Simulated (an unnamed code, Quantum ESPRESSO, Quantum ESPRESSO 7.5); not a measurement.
# H-SiSi-F chair, 1 layer against a metal electrode

Wanted: the capacitance of H-SiSi-F chair, 1 layer by the effective screening medium.

Main program and level: Quantum ESPRESSO 7.5; plane-wave DFT, PBE, GBRV ultrasoft pseudopotentials (geometry by the unnamed code with PAW datasets; geometry under PBE).

## (1) Set-up

The cell holds 4 atoms: 1 F, 2 Si and 1 H. Cell: a = 3.663 Å, b = 3.663 Å, c = 19.840 Å, α = 90.0°, β = 90.0°, γ = 120.0°. Vacuum lies along c.

This sheet is a model structure: its symmetry is held, and its stability is not tested here.

## (2) Relaxation with the unnamed code

The geometry comes first, from a plane-wave PAW code, so that the later runs on this slab share one structure.

input.yaml reads:

```yaml
crystal:
  lattice:
    - [3.663, 0.0, 0.0]
    - [-1.8315, 3.1722510541, 0.0]
    - [0.0, 0.0, 19.84]
  atoms:
    - { symbol: F, position: [0.6666666667, 0.3333333333, 0.4032258065] }
    - { symbol: Si, position: [0.6666666667, 0.3333333333, 0.4879032258] }
    - { symbol: Si, position: [0.3333333333, 0.6666666667, 0.5252016129] }
    - { symbol: H, position: [0.3333333333, 0.6666666667, 0.5967741935] }
kpoints:
  mp_grid: { grid: [12, 12, 1] }
hamiltonian:
  xc: pbe
scf:
  occupations: { method: fermi_dirac, width: 0.05 }
  convergence: { dr2_threshold: 1.0e-08 }
efield:
  axis: 3
  dipole_correction: true
  ramp_position: 0.97
  ramp_width: 0.04
relax:
  f_tol: 0.01
  cell: { fix: [c, alpha, beta] }
output:
  write_potential: true
  write_density: true
  volumetric_format: npy
```

Launch:

```bash
$ dft run input.yaml --threads 4 --pin off --max-ram 8192MiB --backend cpu --events-out ev --progress --plain --runs-dir out
```

Numbers of over 12 decimals in the logs are rounded to 6 here.

Output:

```text
Warning: relax.cell: scf.convergence.dr2_threshold = 1e-8 eV is looser than the 4e-10 eV advised for a relaxation that steers and ends on the stress (1e-10 eV for each atom of the cell: 4). What an SCF threshold leaves in a stress goes as its square root, and in the free energy as the threshold itself, and one threshold admits the most on a small cell: [figures from the program's tests cut] Set scf.convergence.dr2_threshold to 4e-10 eV or tighter. The threshold is an SCF's pass mark: one that does not reach it within its budget of iterations ends unconverged, or closes short of it on a stop that the run arms, and scf.convergence.dr2_threshold's page says what that costs each kind of run
Engine: dft, aarch64-unknown-linux-gnu
Pseudopotentials: kind: paw
Pseudopotential: F, paw, valence charge 7, recommended cutoff 420 eV (normal), F.paw
Pseudopotential: Si, paw, valence charge 4, recommended cutoff 420 eV (normal), Si.paw
Pseudopotential: H, paw, valence charge 1, recommended cutoff 420 eV (normal), H.paw
Functional definition: PBE
  parameter kappa = 0.804
  parameter beta = 0.066725
  exchange = pbe_x(kappa = kappa, mu = beta*pi^2/3)
  correlation = pbe_c(beta = beta)
Crystal: 4 atoms, lattice volume = 230.540 Å³
Basis set: ecut = 420 eV, 4459 PW (Γ), exchange–correlation on 50×50×270 points (8 copies of the dense FFT grid, shifted against one another)
Bands: 12, of which v1, the nominal top of the filled ones, is band 8 counted from 1 (7 counted from 0)
Symmetry: 6 space group operations
Space group: P3m1 (ITA 156), of the structure as read, at distance tolerance 6.1e-5 Å
k-points: 19 of 144 (time reversal used)
Non-local potential: F, projectors of the file, l = 0: 2, l = 1: 2, l = 2: 1
Non-local potential: Si, projectors of the file, l = 0: 2, l = 1: 2, l = 2: 2
Non-local potential: H, projectors of the file, l = 0: 2, l = 1: 1
PAW form: soft (Blöchl's): semilocal exchange-correlation on the pseudo side does not see the compensation charge
PAW one-centre angular grid: F, 110 points (default); XC on 64 Gauss nodes
PAW one-centre angular grid: Si, 110 points (default); XC on 64 Gauss nodes
PAW one-centre angular grid: H, 110 points (default); XC on 64 Gauss nodes
Initial density: superposition of atomic densities (neutral atoms: chi_scale 0, normalization atom), corrected by the library's trained network
Initial wavefunctions: pseudopotential atomic-orbital guess
Functional: x = pbe(κ = 0.804, μ = 0.219515), c = pbe(β = 0.066725)
SCF iter   1: F=—  HF=-2096.037902 eV  |F-HF|=—  |Δ(HF+E_count)|=         —  Δρ=2.02e-3  dr2=2.76e-2  ethr=1.77e-3  p=0.187 e·Å  D=1.47e-1 V/Å  ΔV_dip=-2.91 eV  dr2_dipole=2.38e-3  V_vac-E_F(+/−)=3.31/6.22 eV  ⟨swp⟩=9.1  Hψ=2074  notcnv=0
efield: sawtooth ramp at fractional position 0.9700 (set: `efield.ramp_position`, or a place that a band, a saddle search or an elastic batch's reference lends), width 0.0400; the density the first Hamiltonian is built on has a dipole p = 0.187 e·Å; the dipole correction subtracts the counter field D = 1.47e-1 V/Å, which shifts the + side's vacuum level by -2.91 eV against the − side's; the planar-averaged density in the ramp window peaks in size at 8.9e-6 e/Å³
preconditioner: auto → none  [insulator: Δε(μ)=1.538 eV  Ē_g=9.292 eV  σ=0.050 eV  W_gap=1.00  n_scr=10 (ndim 8)  ℏωp=9.2 eV  f_vac=0.692  D(μ)=0.00/eV (n_scr^D=0)  ε∞_Penn≈2.0]
SCF iter   2: F=—  HF=-2096.041350 eV  |F-HF|=—  |Δ(HF+E_count)|=   3.45e-3  Δρ=1.97e-3  dr2=3.56e-2  ethr=1.73e-4  p=0.148 e·Å  D=1.16e-1 V/Å  ΔV_dip=-2.30 eV  dr2_dipole=7.40e-3  V_vac-E_F(+/−)=3.73/6.04 eV  ⟨swp⟩=3.9  Hψ=600  notcnv=0
SCF iter   3: F=—  HF=-2096.033733 eV  |F-HF|=—  |Δ(HF+E_count)|=   7.62e-3  Δρ=8.28e-4  dr2=2.10e-3  ethr=1.73e-4  p=0.181 e·Å  D=1.42e-1 V/Å  ΔV_dip=-2.82 eV  dr2_dipole=1.53e-4  V_vac-E_F(+/−)=3.49/6.31 eV  ⟨swp⟩=3.2  Hψ=419  notcnv=0
SCF iter   4: F=—  HF=-2096.033934 eV  |F-HF|=—  |Δ(HF+E_count)|=   2.01e-4  Δρ=3.58e-4  dr2=2.69e-4  ethr=1.31e-5  p=0.179 e·Å  D=1.41e-1 V/Å  ΔV_dip=-2.79 eV  dr2_dipole=2.70e-7  V_vac-E_F(+/−)=3.54/6.33 eV  ⟨swp⟩=2.3  Hψ=499  notcnv=0
SCF iter   5: F=—  HF=-2096.034074 eV  |F-HF|=—  |Δ(HF+E_count)|=   1.40e-4  Δρ=6.17e-5  dr2=7.62e-6  ethr=1.68e-6  p=0.180 e·Å  D=1.41e-1 V/Å  ΔV_dip=-2.80 eV  dr2_dipole=6.48e-8  V_vac-E_F(+/−)=3.56/6.36 eV  ⟨swp⟩=2.1  Hψ=392  notcnv=0
SCF iter   6: F=—  HF=-2096.034253 eV  |F-HF|=—  |Δ(HF+E_count)|=   1.79e-4  Δρ=1.67e-5  dr2=4.54e-7  ethr=4.76e-8  p=0.181 e·Å  D=1.42e-1 V/Å  ΔV_dip=-2.81 eV  dr2_dipole=2.73e-9  V_vac-E_F(+/−)=3.56/6.37 eV  ⟨swp⟩=2.0  Hψ=405  notcnv=0
SCF iter   7: F=—  HF=-2096.034258 eV  |F-HF|=—  |Δ(HF+E_count)|=   5.42e-6  Δρ=3.77e-6  dr2=1.73e-8  ethr=2.83e-9  p=0.181 e·Å  D=1.42e-1 V/Å  ΔV_dip=-2.81 eV  dr2_dipole=6.09e-11  V_vac-E_F(+/−)=3.56/6.37 eV  ⟨swp⟩=2.1  Hψ=392  notcnv=0
SCF iter   8: F=-2096.034258 eV  HF=-2096.034258 eV  |F-HF|=3.86e-9  |Δ(HF+E_count)|=   4.35e-8  Δρ=6.96e-7  dr2=6.07e-10  ethr=6.25e-11  p=0.181 e·Å  D=1.42e-1 V/Å  ΔV_dip=-2.81 eV  dr2_dipole=6.97e-13  V_vac-E_F(+/−)=3.56/6.37 eV  ⟨swp⟩=9.9  Hψ=1516  notcnv=0
SCF 1 converged in 8 iterations: F = -2096.034258 eV  dr2 = 6.07e-10
  greatest PAW one-centre occupation: 0.932 electrons in one spin orbital (limit 2), on the F atom at site 0 (counted from 0), in its partial waves of l = 0
relax step   1: F+E_penalty+E_count = -2096.03425801 eV  Δ(F+E_penalty+E_count) = +0.000e0 eV  max|allowed force component| = 2.368e0 eV/Å  Δτ_max = 0.0000 Å  P = +2.389 GPa  Ω = 230.540 Å³  fix = [c, alpha, beta]  reactions: c +0.216 GPa  (8 SCF iters, accepted)
Crystal: 4 atoms, lattice volume = 249.844 Å³
Basis set: ecut = 420 eV, 4903 PW (Γ), exchange–correlation on 50×50×270 points (8 copies of the dense FFT grid, shifted against one another)
Initial density: handed on by an earlier stage of this run
Initial wavefunctions: those handed on with the density
iter 1 solved again at ethr=2.70e-4 eV; its pass at ethr=3.10e-3 eV (dr2=4.32e-2 eV) is discarded
SCF iter   1: F=—  HF=-2096.376343 eV  |F-HF|=—  |Δ(HF+E_count)|=         —  Δρ=4.06e-3  dr2=4.36e-2  ethr=2.70e-4  p=0.196 e·Å  D=1.42e-1 V/Å  ΔV_dip=-2.81 eV  dr2_dipole=1.17e-3  V_vac-E_F(+/−)=3.34/6.15 eV  ⟨swp⟩=1.6  Hψ=2170  notcnv=0
[...]
relax step   5: F+E_penalty+E_count = -2096.42575427 eV  Δ(F+E_penalty+E_count) = -3.412e-6 eV  max|allowed force component| = 9.367e-3 eV/Å  Δτ_max = 0.0015 Å  P = -0.027 GPa  Ω = 260.855 Å³  energy of the carried Pulay correction = -1.162e-2 eV  fix = [c, alpha, beta]  reactions: c -0.079 GPa  (6 SCF iters, accepted)
[...]
relax step   6: F+E_penalty+E_count = -2096.45693994 eV  Δ(F+E_penalty+E_count) = -3.119e-2 eV  max|allowed force component| = 1.448e-2 eV/Å  Δτ_max = 0.0000 Å  P = +0.157 GPa  Ω = 260.855 Å³  fix = [c, alpha, beta]  reactions: c -0.003 GPa  stress off target by 2.37e-1 GPa on what of the cell is left free  SCF on the basis re-selected at this cell (its energy is not comparable with the rows above)  (7 SCF iters)
[...]
relax step   7: F+E_penalty+E_count = -2096.45837319 eV  Δ(F+E_penalty+E_count) = -1.433e-3 eV  max|allowed force component| = 1.540e-2 eV/Å  Δτ_max = 0.0051 Å  P = +0.032 GPa  Ω = 263.792 Å³  energy of the carried Pulay correction = -1.159e-3 eV  fix = [c, alpha, beta]  reactions: c +0.014 GPa  (7 SCF iters, accepted)
[...]
relax step   8: F+E_penalty+E_count = -2096.45803464 eV  Δ(F+E_penalty+E_count) = +3.385e-4 eV  max|allowed force component| = 6.783e-2 eV/Å  Δτ_max = 0.0043 Å  P = +0.005 GPa  Ω = 264.520 Å³  energy of the carried Pulay correction = -1.463e-3 eV  fix = [c, alpha, beta]  (6 SCF iters, rejected (line search))
[...]
relax step   9: F+E_penalty+E_count = -2096.45829506 eV  Δ(F+E_penalty+E_count) = +7.813e-5 eV  max|allowed force component| = 6.284e-3 eV/Å  Δτ_max = 0.0008 Å  P = +0.014 GPa  Ω = 264.156 Å³  energy of the carried Pulay correction = -1.310e-3 eV  fix = [c, alpha, beta]  reactions: c +0.008 GPa  (6 SCF iters, accepted)
iter 1 solved again at ethr=1.16e-6 eV; its pass at ethr=3.10e-3 eV (dr2=1.86e-4 eV) is discarded
SCF iter   1: F=—  HF=-2096.459263 eV  |F-HF|=—  |Δ(HF+E_count)|=         —  Δρ=5.27e-5  dr2=8.48e-7  ethr=1.16e-6  p=0.140 e·Å  D=9.61e-2 V/Å  ΔV_dip=-1.91 eV  dr2_dipole=9.35e-11  V_vac-E_F(+/−)=4.05/5.96 eV  ⟨swp⟩=3.4  Hψ=2616  notcnv=0
efield: sawtooth ramp at fractional position 0.9700 (set: `efield.ramp_position`, or a place that a band, a saddle search or an elastic batch's reference lends), width 0.0400; the density the first Hamiltonian is built on has a dipole p = 0.140 e·Å; the dipole correction subtracts the counter field D = 9.61e-2 V/Å, which shifts the + side's vacuum level by -1.91 eV against the − side's; the planar-averaged density in the ramp window peaks in size at 2.5e-6 e/Å³
preconditioner: auto → none  [insulator: Δε(μ)=1.642 eV  Ē_g=9.264 eV  σ=0.050 eV  W_gap=1.00  n_scr=10 (ndim 8)  ℏωp=8.5 eV  f_vac=0.700  D(μ)=0.00/eV (n_scr^D=0)  ε∞_Penn≈1.9]
SCF iter   2: F=—  HF=-2096.459562 eV  |F-HF|=—  |Δ(HF+E_count)|=   2.99e-4  Δρ=2.41e-5  dr2=3.78e-7  ethr=5.30e-9  p=0.140 e·Å  D=9.61e-2 V/Å  ΔV_dip=-1.91 eV  dr2_dipole=7.99e-9  V_vac-E_F(+/−)=4.05/5.96 eV  ⟨swp⟩=2.9  Hψ=445  notcnv=0
SCF iter   3: F=—  HF=-2096.459646 eV  |F-HF|=—  |Δ(HF+E_count)|=   8.38e-5  Δρ=1.41e-5  dr2=2.07e-7  ethr=2.37e-9  p=0.140 e·Å  D=9.60e-2 V/Å  ΔV_dip=-1.91 eV  dr2_dipole=2.37e-8  V_vac-E_F(+/−)=4.05/5.96 eV  ⟨swp⟩=2.0  Hψ=379  notcnv=0
SCF iter   4: F=—  HF=-2096.459683 eV  |F-HF|=—  |Δ(HF+E_count)|=   3.70e-5  Δρ=3.49e-6  dr2=4.72e-8  ethr=1.29e-9  p=0.140 e·Å  D=9.61e-2 V/Å  ΔV_dip=-1.91 eV  dr2_dipole=7.52e-9  V_vac-E_F(+/−)=4.05/5.96 eV  ⟨swp⟩=2.1  Hψ=344  notcnv=0
SCF iter   5: F=-2096.459690 eV  HF=-2096.459688 eV  |F-HF|=1.45e-6  |Δ(HF+E_count)|=   5.31e-6  Δρ=1.18e-6  dr2=1.06e-9  ethr=6.25e-11  p=0.140 e·Å  D=9.61e-2 V/Å  ΔV_dip=-1.91 eV  dr2_dipole=4.95e-12  V_vac-E_F(+/−)=4.05/5.96 eV  ⟨swp⟩=9.6  Hψ=1799  notcnv=0
SCF 10 converged in 5 iterations: F = -2096.459690 eV  dr2 = 1.06e-9
relax step  10: F+E_penalty+E_count = -2096.45968972 eV  Δ(F+E_penalty+E_count) = -1.395e-3 eV  max|allowed force component| = 6.068e-3 eV/Å  Δτ_max = 0.0000 Å  P = +0.017 GPa  Ω = 264.156 Å³  fix = [c, alpha, beta]  reactions: c +0.006 GPa  stress off target by 2.24e-2 GPa on what of the cell is left free  SCF on the basis re-selected at this cell (its energy is not comparable with the rows above)  (5 SCF iters)
basis re-selected at this cell: Δ(F+E_penalty+E_count) = -1.395e-3 eV, ΔP = +0.003 GPa vs the last step (what re-selecting the basis moved, of the pressure what is left beyond the Pulay correction that the steps carried, after the strain that the cell walked since its last selection, with what the two solves' SCF thresholds leave and, on support functions, any second-order correction that the steps lacked; it is no m [...]
WARN: The output density's exchange-correlation potential varies sharply where the density is thin. Do not read a vacuum level from v_tot or v_xc, or from such a field of the output density. On a cell that repeats whose density bears no net charge and no dipole along the vacuum's axis use v_es (v_loc + v_h of the components); under efield.dipole_correction with no amplitude use v_es + v_field, which holds any externa [...]
SCF converged after 5 iterations
Free energy (F): -2096.459690 eV
Harris-Foulkes:  -2096.459688 eV  (|F-HF|=1.45e-6)
Internal energy: -2096.459690 eV  (E = F + TS)
E sigma→0 (E₀):  -2096.459690 eV
Fermi energy:    -2.820901 eV
Dipole field:    D = 0.096083 V/Å  (p = 0.140263 e·Å, saw-weighted, corrected)
Work function:   Φ+ = 4.0534 eV   Φ− = 5.9596 eV
Levels:          The Fermi level and band energies are counted from a zero that moves with the ramp; work functions are not
--- Per-component energies (eV) ---
  E_band       = -175.874937
  E_kinetic    = 300.712119
  E_local      = -4381.790814  (includes V_loc(G=0)·N_el)
  E_nonlocal   = 126.087763
  E_hartree    = 2028.054243
  E_xc         = -198.235827
  E_vxc        = -206.036254  (∫ρ·V_xc dr)
  E_paw        = -1226.603891  (= ΣΔE_a)
  E_vpaw       = -71.671362  (= ΣTr[D̂ρ^β])
  E_aug_tail   = 0.000845  (compensation charges beyond the density's cutoff)
  E_efield     = 0.006738  (sawtooth field / dipole correction)
  E_vefield    = 0.712979  (∫n·V_field dr)
  E_ewald      = 1255.309134
  E_smearing   = -0.000000  (= −TS)
  E_closure    = -0.000000  (closes the sum)
  Σ components = -2096.459690   (vs F -2096.459690, Δ=0.00e0)
--- Forces (eV/Å), atoms counted from 1 ---
  atom   1  F     -0.00000000    -0.00000000    -0.00158277
  atom   2  Si     0.00000000     0.00000000     0.00246666
  atom   3  Si     0.00000000    -0.00000000    -0.00604949
  atom   4  H      0.00000000    -0.00000000     0.00523812
  max |Σ_I F_I| component: 7.25e-5 eV/Å
--- Stress (GPa, compression-positive) ---
        0.022383       0.000000       0.000000
        0.000000       0.022383      -0.000000
        0.000000      -0.000000       0.005896
  P = ⅓ Tr σ = 0.0169 GPa (0.169 kbar)
--- Band table (eV; the first three rows and the last of 19) ---
  k-point 0: bands = [... 4 lower, -8.4491, -7.6331, -3.6634, -3.6634, -2.0217, 0.1251, 0.1900, 0.1900]
  k-point 1: bands = [... 4 lower, -8.4584, -7.6089, -4.2596, -3.7982, -1.6514, 0.0476, 0.4130, 0.4742]
  k-point 2: bands = [... 4 lower, -8.4839, -7.5781, -5.2462, -4.1036, -1.3284, -0.1065, 0.9740, 1.2155]
  k-point 18: bands = [... 4 lower, -8.6730, -8.6019, -6.4831, -6.3194, 0.0683, 1.2007, 1.7954, 2.9087]
--- Relaxed structure (8 steps of the walk, 7 accepted, 2 SCFs on fresh bases) ---
  F+E_penalty+E_count = -2096.45968972 eV   max|allowed force component| = 6.068e-3 eV/Å   (the final SCF, on the basis selected at the relaxed cell)
  cell:  # Å, volume = 264.1555 Å³
    - [3.920972, 0.0, 0]
    - [-1.960486, 3.395661, 0]
    - [0, 0, 19.84]
  atoms:
    - { symbol: F, position: [0.666667, 0.333333, 0.405226] }
    - { symbol: Si, position: [0.666667, 0.333333, 0.486980] }
    - { symbol: Si, position: [0.333333, 0.666667, 0.522550] }
    - { symbol: H, position: [0.333333, 0.666667, 0.598348] }
```

Elapsed: 15 s, on 4 threads of Arm Neoverse V2, shared host; peak memory 0.47 GiB; 54 s of CPU time.

Step by step:

```
step  energy less that of the first step (eV)  largest force component (eV/Å)  pressure (GPa)  volume (Å³)
   1                                   0.0000                          2.3678            2.39       230.54
   2                                  -0.3289                          1.2988            0.66       249.84
   3                                  -0.3907                          0.2198            0.04       259.48
   4                                  -0.3915                          0.0139           -0.01       260.86
   5                                  -0.3915                          0.0094           -0.03       260.85
  6*                                  -0.4227                          0.0145            0.16       260.85
   7                                  -0.4241                          0.0154            0.03       263.79
   8                                  -0.4238                          0.0678            0.00       264.52
   9                                  -0.4240                          0.0063            0.01       264.16
 10*                                  -0.4254                          0.0061            0.02       264.16
```

Relaxation steps marked * repeat the geometry before them on a plane-wave basis chosen anew for their cell, so energy and pressure can jump there. Relaxation step 8 was tried and not accepted.

Forces are held to the 6 operations that the run works with; a distortion that breaks them can't arise in this run.

```csv
cell as run,before,after,change
a (Å),3.663,3.921,+7.0 %
b (Å),3.663,3.921,+7.0 %
```

The atoms that moved most (Å, along periodic axes as changes of fractional coordinates times the final cell, across vacuum about the mean position):

| atom | dx | dy | dz | length |
| --- | --- | --- | --- | --- |
| Si3 | 0.000 | 0.000 | -0.053 | 0.053 |
| F1 | 0.000 | 0.000 | 0.040 | 0.040 |
| H4 | 0.000 | 0.000 | 0.031 | 0.031 |
| Si2 | 0.000 | 0.000 | -0.018 | 0.018 |

Numbers from this step:

| Property | Result |
| --- | --- |
| free energy | -2096.4597 eV |
| Fermi energy | -2.821 eV |
| gap by band count | 1.642 eV |
| symmetry operations | 6 |
| dipole along the normal | 0.1403 e·Å |
| vacuum level at the upper face over a Fermi level inside the gap | 4.053 eV |
| vacuum level at the lower face over a Fermi level inside the gap | 5.960 eV |

(Part 1 of 4 ends here.)

[Logs are printed without paths, hosts, clocks, repeated set-up lines and the standing remarks that a program may print on its own settings, such as how far it seeks lower states.]

[Hosts, paths, dates, database ids (printed as entryN), source tags and the programs' standing remarks are cut or masked in the printed files.]

[Maps of the electrostatic potential energy from the unnamed code leave out the sawtooth potential of an applied field or a dipole correction, so their vacuum need not be flat; planar profiles and work functions include it.]
